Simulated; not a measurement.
## A C vacancy in 4H-SiC, 191 atoms, charge +2 (k site)

All numbers come from an electronic-structure code (PAW, plane waves, no spin–orbit coupling) at the single k point (¼, ¼, ¼) without its symmetry partners. The atoms were relaxed with PBEsol in a fixed cell; other functionals are single points on those atoms unless said otherwise. The valence top and gap of the host come from its small cell on a dense mesh, with the band extrema sought between the mesh points, lined up by the mean potential, PBEsol gap 2.12 eV, r²SCAN gap 2.60 eV. The charge correction uses an assumed dielectric constant of 9.7.

Cell: a = 12.312 Å, b = 15.994 Å, c = 10.076 Å, α = 90.00°, β = 90.00°, γ = 90.00°.

Nearest atoms after relaxation, from the placed atom (for vacancies from the middle of the vacant sites): Si at 1.99 Å, Si at 1.99 Å, Si at 2.00 Å, Si at 2.03 Å, C at 3.06 Å, C at 3.06 Å, C at 3.06 Å, C at 3.06 Å.

Chemical potentials μ are those of reference phases of the elements at zero temperature by the same functional (the usual solids, diamond for C, grey Sn, and the molecules H2, N2, O2, F2, Cl2, Br2 and S8).

```csv
functional,E(defect) − E(host) − Σ nμ + q·E_VBM (eV),monopole (eV),alignment (eV),formation energy at E_F = VBM (eV),moment (μB),"wall time, shared host"
PBEsol,1.70,0.63,-0.18,2.15,0.0,27 s on NVIDIA GB300 (relaxation)
r²SCAN,1.96,0.63,-0.16,2.43,0.0,25 s on NVIDIA GB300
```

r²SCAN one-electron levels near the gap (the ten most localised at most), from the host's valence top, not corrected for the charge's images:

| level (eV) | spin | filling | atoms sharing it | element of the atom with most weight |
| --- | --- | --- | --- | --- |
| -0.17 | up | 1.00 | 103.1 | spread |
| -0.17 | down | 1.00 | 103.1 | spread |
| -0.07 | up | 1.00 | 123.9 | spread |
| -0.07 | down | 1.00 | 123.9 | spread |
| 2.00 | up | 0.00 | 13.0 | Si |
| 2.00 | down | 0.00 | 13.0 | Si |
| 2.04 | up | 0.00 | 13.6 | Si |
| 2.04 | down | 0.00 | 13.6 | Si |
| 2.10 | up | 0.00 | 12.9 | Si |
| 2.10 | down | 0.00 | 12.9 | Si |

All elements are taken at their own reference at once; growth conditions shift these energies, within the limits that competing phases set.

One k point and a cell of this size can leave errors of several tenths of an eV in such numbers.
